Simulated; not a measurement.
## Relaxing FeCl3

Method: DFT PBE, scalar-relativistic, plane waves, PAW.

The start puts FeCl3 on the BiF3 (D0_3) structure type (Fm-3m, No. 225), with Fe in place of Bi, Cl in place of F, at a guessed volume.

Input of the last, converged step (default PAW datasets):

```yaml
crystal:
  lattice:
    - [0.0, 3.3557319485, 3.3557319485]
    - [3.3557319485, 0.0, 3.3557319485]
    - [3.3557319485, 3.3557319485, 0.0]
  atoms:
    - { symbol: Fe, position: [0.0, 0.0, 0.0], spin: 4.13 }
    - { symbol: Cl, position: [0.5, 0.5, 0.5], spin: 0.42 }
    - { symbol: Cl, position: [0.25, 0.25, 0.25], spin: 0.42 }
    - { symbol: Cl, position: [0.75, 0.75, 0.75], spin: 0.42 }
basis:
  ecutwfc: 420
kpoints:
  mp_grid: { grid: [12, 12, 12] }
hamiltonian:
  xc: pbe
scf:
  occupations: { method: gaussian, width: 0.1 }
output:
  forces: true
  stress: true
  eigenvalues: true
  populations: true
magnetization:
  spin_polarized: true
relax:
  adjacent_minimum: "off"
  f_tol: 0.01
  max_steps: 80
  cell: { stress_tol: 0.05 }
```

Launched as:

```bash
dft run input.yaml --threads 1 --pin off --max-ram 2560MiB --backend cpu --events-out ev --progress --plain --runs-dir out
```

It took 30 s on 1 thread of Intel(R) Xeon(R) 6975P-C (Granite Rapids), on a shared host, peak memory 0.56 GiB.

The program printed at the end:

```
SCF converged after 8 iterations
Magnetization: 4.9995 μB (20.9997 up, 16.0003 down)
Absolute magnetization: 5.0050 μB (∫|ρ↑−ρ↓|, with the PAW one-centre terms)
Spin contamination: 0.0081 ħ² per cell (⟨S²⟩ above its minimum at these occupations)
Per-site moments (μB) at R_I (Å): [(3.757459, 1.199377), (0.525351, 1.199377), (0.310042, 1.199377), (0.310042, 1.199377)]
Free energy (F): -7717.700533 eV
Harris-Foulkes:  -7717.700533 eV  (|F-HF|=1.82e-12)
Internal energy: -7717.693328 eV  (E = F + TS)
E sigma→0 (E₀):  -7717.696931 eV
Entropy (-TS):   -0.007204 eV (-1.801 meV/atom)
Fermi energy:    6.582145 eV
--- Per-component energies (eV) ---
  E_band       = -406.023977
  E_kinetic    = 816.969757
  E_local      = -3585.454197  (includes V_loc(G=0)·N_el)
  E_nonlocal   = 318.456833
  E_hartree    = 1424.640986
  E_xc         = -432.078786
  E_vxc        = -508.303975  (∫ρ·V_xc dr)
  E_paw        = -3349.063944  (= ΣΔE_a)
  E_vpaw       = -296.975488  (= ΣTr[D̂ρ^β])
  E_aug_tail   = 0.001157  (compensation charges beyond the density's cutoff)
  E_ewald      = -2911.165134
  E_smearing   = -0.007204  (= −TS)
  E_closure    = 0.000000  (closes the sum)
  Σ components = -7717.700533   (vs F -7717.700533, Δ=0.00e0)
--- Forces (eV/Å), atoms counted from 1 ---
  atom   1  Fe     0.00000000     0.00000000     0.00000000
  atom   2  Cl     0.00000000     0.00000000     0.00000000
  atom   3  Cl     0.00000000     0.00000000     0.00000000
  atom   4  Cl     0.00000000     0.00000000     0.00000000
  max |Σ_I F_I| component: 1.39e-17 eV/Å
--- Stress (GPa, compression-positive) ---
       -0.010754       0.000000       0.000000
        0.000000      -0.010754       0.000000
        0.000000       0.000000      -0.010754
  P = ⅓ Tr σ = -0.0108 GPa (-0.108 kbar)
  k-point 0 ↑: bands = ["-83.6652", "-49.6931", "-49.6931", "-49.6931", "-9.4579", "-7.4673", "-6.4748", "1.9435", "1.9435", "1.9435", "2.7813", "2.7813", "3.3584", "3.3584", "3.3584", "4.3097", "4.3097", "4.3097", "5.4197", "5.4197", "5.4197", "8.0092", "13.6085", "13.6085", "13.6085", "13.8015"]
  k-point 1 ↑: bands = ["-83.6652", "-49.6931", "-49.6931", "-49.6931", "-9.4220", "-7.4889", "-6.5095", "1.9231", "1.9434", "1.9434", "2.7372", "2.7372", "3.4012", "3.4012", "3.4823", "4.1241", "4.2626", "4.2626", "5.4101", "5.4792", "5.4792", "8.2855", "13.3328", "13.3328", "13.4657", "14.2167"]
  k-point 2 ↑: bands = ["-83.6652", "-49.6931", "-49.6931", "-49.6931", "-9.3164", "-7.5531", "-6.6069", "1.9248", "1.9354", "1.9354", "2.6625", "2.6625", "3.4847", "3.4847", "3.4847", "3.9758", "4.1335", "4.1335", "5.4405", "5.6409", "5.6409", "8.8551", "13.1005", "13.1005", "13.2355", "14.8465"]
  k-point 71 ↓: bands = ["-79.4526", "-45.5681", "-45.5681", "-45.5681", "-7.7323", "-7.7323", "-7.0600", "1.1836", "2.8113", "2.8113", "3.1146", "4.9164", "5.3857", "5.9406", "6.0086", "6.0086", "6.8022", "7.0639", "7.0654", "7.0665", "7.0665", "10.4651", "14.3026", "14.3026", "14.4698", "17.1351"]
--- Relaxed structure (2 steps of the walk, 2 accepted, 1 SCFs on fresh bases) ---
  F+E_penalty+E_count = -7717.70053267 eV   max|allowed force component| = 1.272e-16 eV/Å   (the final SCF, on the basis selected at the relaxed cell)
  cell:  # Å, volume = 75.6892 Å³
    - [0.000000, 3.357386, 3.357386]
    - [3.357386, 0.000000, 3.357386]
    - [3.357386, 3.357386, 0.000000]
  atoms:
    - { symbol: Fe, position: [0.000000, 0.000000, 0.000000] }
    - { symbol: Cl, position: [0.500000, 0.500000, 0.500000] }
    - { symbol: Cl, position: [0.250000, 0.250000, 0.250000] }
    - { symbol: Cl, position: [0.750000, 0.750000, 0.750000] }
--- Löwdin populations: 4 sites ---
  site symbol q [e]    m [muB]
     0     Fe     14.8117     3.7431
     1     Cl      7.3033     0.5615
     2     Cl      7.3360     0.3477
     3     Cl      7.3360     0.3477
  spilling = 0.005760 (of n_electrons = 37.000000)
```

Absolute energies hang on the potentials; compare differences alone.

The result has space group Fm-3m (No. 225). Fe has 8 Cl at 2.91 Å and 6 Cl at 3.36 Å; around Cl on Wyckoff site b (1 atom of the primitive cell) lie 8 Cl at 2.91 Å and 6 Fe at 3.36 Å; around Cl on Wyckoff site c (2 atoms of the primitive cell) lie 4 Cl at 2.91 Å, 4 Fe at 2.91 Å and 6 Cl at 3.36 Å.

Against the elements it lies at 0.28 eV/atom. Energies over the elements count from the elements' standard structures at the same level (Cl₂ as a molecule), with no empirical corrections.

The k mesh leaves about 4 meV/atom of noise in metals.

Symmetry constrained the relaxation, so the result can be a saddle point.